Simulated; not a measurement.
**SnSe2: a closer look at a trial structure**

This session takes a relaxed cell of SnSe2 and sets out to compute bands, density of states and charges, tighten the relaxation, test it by its phonons and get the carriers' masses.

Method: DFT PBE, scalar-relativistic, plane waves, PAW.

## Step 1: The system as given

It takes space group P-3m1 (No. 164, trigonal). The conventional cell has a = 3.869 Å, b = 3.869 Å, c = 29.937 Å, α = 90.00°, β = 90.00°, γ = 120.00°. Sn (site symmetry -3m) is surrounded by 6 Se at 2.74 Å. Se (site symmetry 3m) has 3 Sn at 2.74 Å as nearest neighbours.

As a file:

```cif
data_structure
_symmetry_space_group_name_H-M 'P 1'
_symmetry_Int_Tables_number 1
_cell_length_a 3.8686
_cell_length_b 3.8686
_cell_length_c 29.9370
_cell_angle_alpha 90.000
_cell_angle_beta 90.000
_cell_angle_gamma 120.000
_cell_volume 388.02
loop_
_atom_site_label
_atom_site_type_symbol
_atom_site_fract_x
_atom_site_fract_y
_atom_site_fract_z
_atom_site_occupancy
Sn1 Sn 0.00000 0.00000 0.30063 1
Se1 Se 0.66667 0.33333 0.35393 1
Se2 Se 0.33333 0.66667 0.24733 1
```

The cell was relaxed beforehand at this level, from a generated guess; it needn't be the stable form of this composition. At a tolerance of 0.02 Å it has layer group p-3m1 (No. 72); it has 4.32 Å²/atom, an uncorrected energy of -0.34 eV/atom over the elements.

Only a and b are periodic; c spans vacuum, so the box's volume, pressure and space group aren't properties of the sheet.

## Step 2: Bands, states and charges

input.yaml reads:

```yaml
crystal:
  lattice:
    - [3.8686269592, -2.93e-07, 0.0]
    - [-1.9343132258, 3.3503293709, 0.0]
    - [0.0, 0.0, 29.93699992]
  atoms:
    - { symbol: Sn, position: [0.0, 0.0, 0.3006313266] }
    - { symbol: Se, position: [0.6666666667, 0.3333333333, 0.3539322493] }
    - { symbol: Se, position: [0.3333333333, 0.6666666667, 0.2473304039] }
  periodic: [true, true, false]
basis:
  ecutwfc: 420
kpoints:
  mp_grid: { grid: [12, 12, 1] }
  band_path:
    path:
      - [0.0, 0.0, 0.0]
      - [0.5, 0.0, 0.0]
      - [0.33333333, 0.33333333, 0.0]
      - [0.0, 0.0, 0.0]
    npoints: 14
hamiltonian:
  xc: pbe
scf:
  occupations: { method: gaussian, width: 0.02 }
  n_extra_bands: 7
output:
  forces: true
  stress: true
  eigenvalues: true
  populations: true
  dos: { projected: true, de: 0.02, nscf_kmesh: { grid: [18, 18, 1] } }
  bader: true
  write_density: true
  write_potential: true
  elf: true
  volumetric_format: npy
```

Run with:

```
$ dft run input.yaml --threads 1 --pin off --max-ram 2048MiB --backend cpu --events-out ev --progress --plain --runs-dir out
```

The program printed:

```text
Warning: RAYON_NUM_THREADS=1 ignored (pool sized by the plan → 1); use --threads N
scf.n_extra_bands = 7 over 23 filled bands (N_el = 46.0): the run solves 30 bands
Engine: dft, aarch64-unknown-linux-gnu
Pseudopotentials: kind: paw
Pseudopotential: Sn, paw, valence charge 14, recommended cutoff 420 eV (normal), Sn.paw
Pseudopotential: Se, paw, valence charge 16, recommended cutoff 420 eV (normal), Se.paw
Functional definition: PBE
  parameter kappa = 0.804
  parameter beta = 0.06672455060314922
  exchange = pbe_x(kappa = kappa, mu = beta*pi^2/3)
  correlation = pbe_c(beta = beta)
Crystal: 3 atoms, lattice volume = 388.019 Å³
Basis set: ecut = 420 eV, 7685 PW (Γ), exchange–correlation on 54×54×432 points (8 copies of the dense FFT grid, shifted against one another)
Bands: 30, of which v1, the nominal top of the filled ones, is band 23 counted from 1 (22 counted from 0)
Symmetry: 12 space group operations
Space group: P-3m1 (ITA 164), of the structure as read, at distance tolerance 7.3e-5 Å
k-points: 19 of 144
Non-local potential: Sn, projectors of the file, l = 0: 2, l = 1: 2, l = 2: 2, l = 3: 2
Non-local potential: Se, projectors of the file, l = 0: 2, l = 1: 2, l = 2: 3, l = 3: 1
PAW form: soft (Blöchl's): semilocal exchange-correlation on the pseudo side does not see the compensation charge
PAW one-centre angular grid: Sn, 590 points (default); XC on 64 Gauss nodes
PAW one-centre angular grid: Se, 590 points (default); XC on 64 Gauss nodes
Initial density: superposition of atomic densities (neutral atoms: chi_scale 0, normalization atom), corrected by the library's trained network
Initial wavefunctions: pseudopotential atomic-orbital guess
Functional: x = pbe(κ = 0.804, μ = 0.2195149727645171), c = pbe(β = 0.06672455060314922)
SCF iter   1: F=—  HF=-16963.386784 eV  |F-HF|=—  |Δ(HF+E_count)|=         —  Δρ=7.16e-4  dr2=4.67e-3  ethr=1.77e-3  ⟨swp⟩=14.7  Hψ=3923  notcnv=0  defer=1
preconditioner: auto → Resta (q_TF=auto, 1.912 Å⁻¹)  ε∞=1.5  [insulator: Δε(μ)=0.798 eV  Ē_g=10.358 eV  σ=0.020 eV  W_gap=1.00  n_scr=36 (ndim 8)  ℏωp=7.5 eV  f_vac=0.772  D(μ)=0.00/eV (n_scr^D=0)  ε∞_Penn≈1.5  vacuum switching on, ρ_ref=7.8e-3 e/Å³]
SCF iter   2: F=—  HF=-16963.385241 eV  |F-HF|=—  |Δ(HF+E_count)|=   1.54e-3  Δρ=3.86e-4  dr2=1.17e-3  ethr=1.01e-5  ⟨swp⟩=4.7  Hψ=1639  notcnv=0  defer=50
SCF iter   3: F=—  HF=-16963.385329 eV  |F-HF|=—  |Δ(HF+E_count)|=   8.83e-5  Δρ=2.03e-4  dr2=1.11e-4  ethr=2.55e-6  ⟨swp⟩=2.4  Hψ=708  notcnv=0  defer=50
SCF iter   4: F=—  HF=-16963.385765 eV  |F-HF|=—  |Δ(HF+E_count)|=   4.36e-4  Δρ=8.48e-5  dr2=2.44e-5  ethr=2.41e-7  ⟨swp⟩=3.2  Hψ=1024  notcnv=0  defer=50
SCF iter   5: F=—  HF=-16963.385810 eV  |F-HF|=—  |Δ(HF+E_count)|=   4.44e-5  Δρ=3.54e-5  dr2=3.98e-6  ethr=5.30e-8  ⟨swp⟩=2.3  Hψ=784  notcnv=0  defer=50
SCF iter   6: F=—  HF=-16963.385811 eV  |F-HF|=—  |Δ(HF+E_count)|=   7.64e-7  Δρ=8.72e-6  dr2=3.11e-7  ethr=8.66e-9  ⟨swp⟩=2.9  Hψ=1092  notcnv=0  defer=50
SCF iter   7: F=-16963.385810 eV  HF=-16963.385810 eV  |F-HF|=3.91e-8  |Δ(HF+E_count)|=   1.51e-7  Δρ=2.22e-6  dr2=2.03e-8  ethr=2.17e-10  ⟨swp⟩=25.8  Hψ=5629  notcnv=0
SCF 1 converged in 7 iterations: F = -16963.385810 eV  dr2 = 2.03e-8
NSCF: frozen V_eff on 43 k-points
NSCF: frozen V_eff on 37 k-points
WARN: The input density's exchange-correlation potential varies sharply where the density is thin. Do not read a vacuum level from v_tot or v_xc, or from such a field of the output density. On a cell that repeats whose density bears no net charge and no dipole along the vacuum's axis use v_es (v_loc + v_h of the components); under efield.dipole_correction with no amplitude use v_es + v_field, which holds any external_charges[].barrier, or the levels of the report's work_function block, which leave it out; under a non-zero efield.amplitude the vacuum is tilted and has no level; on a cell that repeats and bears such a dipole with no correction it is tilted too, and efield.dipole_correction with no amplitude gives each side of its ramp a level where efield: is served; in a cell that repeats whose density bears a net charge (total_charge, or a fill off its count) it is curved and has none; of a slab under crystal.periodic whose density bears no net charge use v_es, which has a level on each side, short of where the two are joined; of another it falls or rises all the way out and has none; of a slab beside external_charges read slab_vacuum_level instead, which it has where they leave it neutral. The grid or the basis barely resolves most such structure, and the values can differ between equally converged runs; as a rule a tighter scf.convergence.dr2_threshold does not remove it. Where the density itself ripples (under the LDA too) a higher basis.ecutwfc lessens it. The files hold the spikes' plane waves up to the density's cutoff. Files: v_tot and the like, and their columns of v_z.tsv (output.write_potential); v_xc and the like, and their columns of v_comp_z.tsv (output.write_potential_components); where files of the output density stand in their place, no point of their own thin density is over the threshold below, and this is of outcome.potential() and, of a run that writes arrays (npy), the arrays of these names. Measured: with its Gaussian average of σ = 0.25 Å subtracted twice, the exchange-correlation potential is over 0.1 eV at 21 of the grid points where the equally averaged density (valence and model cores) is under 1e-3 e/Å³, and 0.158 eV at the most among them, at an averaged density of 1.1e-7 e/Å³. See output.write_potential in the manual, Limitations
SCF converged after 7 iterations
Free energy (F): -16963.385810 eV
Harris-Foulkes:  -16963.385810 eV  (|F-HF|=3.91e-8)
Internal energy: -16963.385810 eV  (E = F + TS)
E sigma→0 (E₀):  -16963.385810 eV
Fermi energy:    -5.658718 eV
--- Per-component energies (eV) ---
  E_band       = -1499.600541
  E_kinetic    = 422.918065
  E_local      = -92330.174422  (includes V_loc(G=0)·N_el)
  E_nonlocal   = -1222.396046
  E_hartree    = 45922.492807
  E_xc         = -588.763990
  E_vxc        = -289.847707  (∫ρ·V_xc dr)
  E_paw        = -7963.815349  (= ΣΔE_a)
  E_vpaw       = 74.920730  (= ΣTr[D̂ρ^β])
  E_aug_tail   = -0.001205  (compensation charges beyond the density's cutoff)
  E_ewald      = 38796.354329
  E_smearing   = -0.000000  (= −TS)
  E_closure    = -0.000000  (closes the sum)
  Σ components = -16963.385810   (vs F -16963.385810, Δ=0.00e0)
--- Forces (eV/Å), atoms counted from 1 ---
  atom   1  Sn     0.00000000     0.00000000     0.00000000
  atom   2  Se     0.00000000     0.00000000    -0.00552446
  atom   3  Se    -0.00000000    -0.00000000     0.00552446
  max |Σ_I F_I| component: 2.31e-18 eV/Å
--- 2D stress c σ (N/m, compression-positive) ---
       -0.016214      -0.000000      -0.000000
       -0.000000      -0.016214       0.000000
        0.000000       0.000000       0.000000
  P = ½ c Tr σ = -0.0162 N/m
--- Band table (eV; the first three rows and the last of 19) ---
  k-point 0: bands = ["-52.6902", "-52.6902", "-52.6902", "-52.6902", "-52.6597", "-52.6597", "-52.6594", "-52.6594", "-52.6482", "-52.6481", "-27.1547", "-27.1547", "-27.1221", "-27.1130", "-27.1130", "-19.3731", "-18.1091", "-11.5910", "-7.0825", "-6.5099", "-6.5099", "-6.1309", "-6.1309", "-4.5446", "-2.9952", "-1.4769 (-1.4769°)", "-1.4769 (-1.4769°)", "-0.3992 (-0.4041°)", "-0.3695", "0.6545"]
  k-point 1: bands = ["-52.6902", "-52.6902", "-52.6902", "-52.6902", "-52.6597", "-52.6597", "-52.6594", "-52.6594", "-52.6482", "-52.6481", "-27.1569", "-27.1523", "-27.1205", "-27.1147", "-27.1130", "-19.3099", "-18.0660", "-11.6098", "-7.1316", "-7.0430", "-6.7371", "-6.4782", "-6.0637", "-4.1679", "-2.5643", "-1.6302 (-1.6302°)", "-1.3204 (-1.3204°)", "-0.3085 (-0.3135°)", "-0.2188", "0.7561"]
  k-point 2: bands = ["-52.6902", "-52.6902", "-52.6901", "-52.6901", "-52.6597", "-52.6597", "-52.6595", "-52.6594", "-52.6481", "-52.6480", "-27.1637", "-27.1462", "-27.1198", "-27.1149", "-27.1124", "-19.1253", "-17.9469", "-11.7008", "-8.1381", "-7.2381", "-7.1501", "-6.9176", "-6.0571", "-3.8897", "-2.2302", "-1.1729 (-1.1729°)", "-0.9510 (-0.9510°)", "-0.1510 (-0.1535°)", "0.1788", "0.9200"]
  k-point 18: bands = ["-52.6900", "-52.6899", "-52.6899", "-52.6899", "-52.6598", "-52.6596", "-52.6596", "-52.6595", "-52.6478", "-52.6478", "-27.1655", "-27.1655", "-27.1143", "-27.1143", "-27.0957", "-17.6095", "-17.6095", "-13.0322", "-9.5558", "-9.5558", "-9.1809", "-6.8313", "-6.8313", "-4.2452", "-0.7822", "-0.7822", "0.4837", "2.0207", "2.6259", "2.6259"]
  ° read free of the cell's end (the report's vacuum.weakly_bound_levels)
--- Löwdin populations: 3 sites ---
  site symbol       q [e]
     0     Sn     13.3557
     1     Se     16.2604
     2     Se     16.2604
  spilling = 0.002685 (of n_electrons = 46.000000)
--- Bader charges: 3 sites ---
  site symbol  charge [e]  shift [e]
     0     Sn      1.2426     0.0016
     1     Se     -0.6213     0.0008
     2     Se     -0.6213     0.0008
  estimated error of the sums over rays = 5.8e-4 e
```

It took 73 s on 1 thread of Arm Neoverse V1, shared host; peak memory 0.66 GiB.

Site by site:

```csv
atom,Löwdin electrons,Bader charge (e),Bader volume (Å³)
Sn1,13.36,+1.24,17.8
Se2,16.26,-0.62,34.8
Se3,16.26,-0.62,34.8
```

bands.tsv at the labelled points (eV, zero at the valence-band top; the bands nearest the gap):

```tsv
point	band 20	band 21	band 22	band 23	band 24	band 25	band 26	band 27
Γ	-0.46	-0.46	-0.08	-0.08	1.50	3.05	4.57	4.57
M	-2.20	-2.15	-0.66	-0.31	0.79	4.09	5.43	5.71
K	-3.51	-3.13	-0.78	-0.78	1.80	5.27	5.27	6.53
Γ	-0.46	-0.46	-0.08	-0.08	1.50	3.05	4.57	4.57
```

Highest filled and lowest empty level along the path:

```
distance (1/Å)  highest filled (eV)  lowest empty (eV)
          0.00                -0.08               1.50
          0.27                 0.00               2.15
          0.54                -0.14               1.58
          0.80                -0.29               0.88
          1.01                -0.39               0.89
          1.17                -0.63               1.41
          1.32                -0.65               1.75
          1.48                -0.78               1.80
          1.79                -0.43               1.92
          2.10                -0.47               2.19
          2.41                -0.09               1.88
```

Counts of states by energy window (eV from the valence-band top), total and by projection:

```csv
from,to,total,Sn 5s,Sn 5p,Se 4p
-7,-6,1.43,0.82,0.00,0.47
-6,-5,0.54,0.22,0.00,0.18
-5,-4,0.33,0.00,0.12,0.19
-4,-3,1.56,0.01,0.49,0.99
-3,-2,2.48,0.02,0.61,1.75
-2,-1,1.65,0.01,0.25,1.34
-1,0,3.95,0.01,0.08,3.79
0,1,0.16,0.04,0.00,0.11
1,2,1.45,0.46,0.04,0.90
2,3,0.42,0.14,0.01,0.26
3,4,0.26,0.00,0.17,0.03
4,5,2.06,0.01,1.22,0.49
5,6,3.97,0.00,1.69,0.98
```

Below -7 eV lie 34 or so more states.

Density in a lattice plane of the grid's cell (edges 3.87 and 29.94 Å, at 0.000 of the third edge), which holds Sn.

Values in e/Å³, 12 rows by 6 columns:
```
0.00 0.00 0.00 0.00 0.00 0.00
0.00 0.00 0.00 0.00 0.00 0.00
0.00 0.00 0.00 0.00 0.00 0.00
0.00 0.00 0.00 0.00 0.00 0.00
0.00 0.00 0.00 0.00 0.00 0.00
0.00 0.00 0.00 0.00 0.00 0.00
0.00 0.00 0.01 0.01 0.01 0.00
0.50 0.29 0.23 0.25 0.23 0.29
0.10 0.12 0.24 0.35 0.23 0.12
0.00 0.00 0.00 0.00 0.00 0.00
0.00 0.00 0.00 0.00 0.00 0.00
0.00 0.00 0.00 0.00 0.00 0.00
```
Columns run along the first of these edges and rows up along the second, over one cell in 6 and 12 even steps from the bottom left corner. Atoms in the plane (fractional): Sn at (0.00, 0.30).

ELF in the same plane.

Ten even steps from '0' (0.00) to '9' (0.69):
```
000000
000000
000000
000000
000000
000000
000000
000000
000000
000000
000000
004740
238983
023132
238983
004640
000000
000000
000000
000000
```
Columns run along the first of these edges and rows up along the second, over one cell in 6 and 20 even steps from the bottom left corner. Atoms in the plane (fractional): Sn at (0.00, 0.30).

Both are smooth fields of the valence electrons: close to the nuclei they are not physical.

Maxima of ELF outside the ion cores: 0.87 beside Se, off the lines to its neighbours, 1.0 Å from Se; 0.80 on the Se–Sn line, 0.9 Å from Se.

## Step 3: Relaxing to 0.001 eV/Å, on the response runs' mesh and smearing

input.yaml reads:

```yaml
crystal:
  lattice:
    - [3.8686269592, -2.93e-07, 0.0]
    - [-1.9343132258, 3.3503293709, 0.0]
    - [0.0, 0.0, 29.93699992]
  atoms:
    - { symbol: Sn, position: [0.0, 0.0, 0.3006313266] }
    - { symbol: Se, position: [0.6666666667, 0.3333333333, 0.3539322493] }
    - { symbol: Se, position: [0.3333333333, 0.6666666667, 0.2473304039] }
  periodic: [true, true, false]
basis:
  ecutwfc: 420
kpoints:
  mp_grid: { grid: [12, 12, 1] }
hamiltonian:
  xc: pbe
scf:
  occupations: { method: fixed }
output:
  forces: true
  stress: true
  eigenvalues: true
  write_density: true
  write_potential: true
  elf: true
  volumetric_format: npy
relax:
  adjacent_minimum: "off"
  f_tol: 0.001
  max_steps: 60
  cell: { stress_2d_tol: 0.005 }
```

Run with:

```
$ dft run input.yaml --threads 1 --pin off --max-ram 2048MiB --backend cpu --events-out ev --progress --plain --runs-dir out
```

The program printed, cut to the lines that bear on the results:

```text
Warning: RAYON_NUM_THREADS=1 ignored (pool sized by the plan → 1); use --threads N
[...]
[... 4 set-up lines as earlier in the session ...]
[...]
Crystal: 3 atoms, lattice volume = 388.019 Å³
Basis set: ecut = 420 eV, 7685 PW (Γ), exchange–correlation on 54×54×432 points (8 copies of the dense FFT grid, shifted against one another)
Bands: 28, of which v1, the nominal top of the filled ones, is band 23 counted from 1 (22 counted from 0)
[... 2 set-up lines as earlier in the session ...]
k-points: 19 of 144
[...]
SCF iter   1: F=—  HF=-16963.387795 eV  |F-HF|=—  |Δ(HF+E_count)|=         —  Δρ=6.59e-4  dr2=4.17e-3  ethr=1.77e-3  ⟨swp⟩=6.9  Hψ=2254  notcnv=0  defer=54
[...]
--- 2D stress c σ (N/m, compression-positive) ---
       -0.002903      -0.000000       0.000000
       -0.000000      -0.002903      -0.000000
        0.000000      -0.000000      -0.000000
  P = ½ c Tr σ = -0.0029 N/m
--- Band table (eV; the first three rows and the last of 19) ---
[...]
  ° read free of the cell's end (the report's vacuum.weakly_bound_levels)
--- Relaxed structure (3 steps of the walk, 2 accepted, 1 SCFs on fresh bases) ---
  F+E_penalty+E_count = -16963.38581469 eV   max|allowed force component| = 5.566e-6 eV/Å   (the final SCF, on the basis selected at the relaxed cell)
  cell:  # Å, volume = 387.9665 Å³
    - [3.8683670651447546, -2.9301181250638807e-7, 5.479806579514555e-86]
    - [-1.934183278816704, 3.3501042960843157, -1.0959613156407874e-85]
    - [4.240495383530559e-85, -7.344754735989747e-85, 29.93699992]
  atoms:
    - { symbol: Sn, position: [3.3134553510876354e-36, 6.886199596748143e-36, 0.3006313266000001] }
    - { symbol: Se, position: [0.6666666666666667, 0.33333333333333326, 0.3539146873225776] }
    - { symbol: Se, position: [0.33333333333333337, 0.6666666666666666, 0.24734796587742247] }
```

Run time: 78 s. Hardware: 1 thread of Arm Neoverse V1, shared host; peak memory 0.61 GiB.

The steps of the relaxation:

```csv
step,energy from step 1 (eV/cell),largest force component (eV/Å),area (Å²)
1,0.0000,0.0055,12.961
2,0.0000,0.0109,12.961
3,0.0000,0.0000,12.959
4,0.0000,0.0000,12.959
```

Step 1 is the start. The plane-wave basis is chosen anew at step 4, where the geometry repeats and the energy can jump. Not accepted: step 2.

```csv
,before,after
a (Å),3.869,3.868
b (Å),3.869,3.868
γ (°),120.0,120.0
area (Å²/atom),4.32,4.32
thickness between outermost nuclei (Å),3.19,3.19
shortest distance (Å),2.745,2.745
layer group,p-3m1 (No. 72),p-3m1 (No. 72)
```

Density in a lattice plane of the grid's cell (edges 3.87 and 29.94 Å, at 0.000 of the third edge), which holds Sn.

Ten even steps from '0' (0.00 e/Å³) to '9' (16.75 e/Å³):
```
000000
000000
000000
000000
000000
000000
000000
000000
000000
000000
000000
000000
000000
910001
000000
000000
000000
000000
000000
000000
```
Columns run along the first of these edges and rows up along the second, over one cell in 6 and 20 even steps from the bottom left corner. Atoms in the plane (fractional): Sn at (0.00, 0.30).

ELF in the same plane.

Ten even steps from ' ' (0.00) to '@' (0.69):
```
            
            
            
            
            
            
            
            
            
            
            
    ==##==  
::--%%@@%%--
  ::--..--::
::--%%@@%%--
    ==**==  
            
            
            
            
```
Columns run along the first of these edges and rows up along the second, over one cell in 6 and 20 even steps from the bottom left corner. Atoms in the plane (fractional): Sn at (0.00, 0.30).

Both are smooth fields of the valence electrons: close to the nuclei they are not physical.

Maxima of ELF outside the ion cores: 0.87 beside Se, off the lines to its neighbours, 1.0 Å from Se; 0.80 on the Se–Sn line, 0.9 Å from Se.

[end of part 1 of 2]
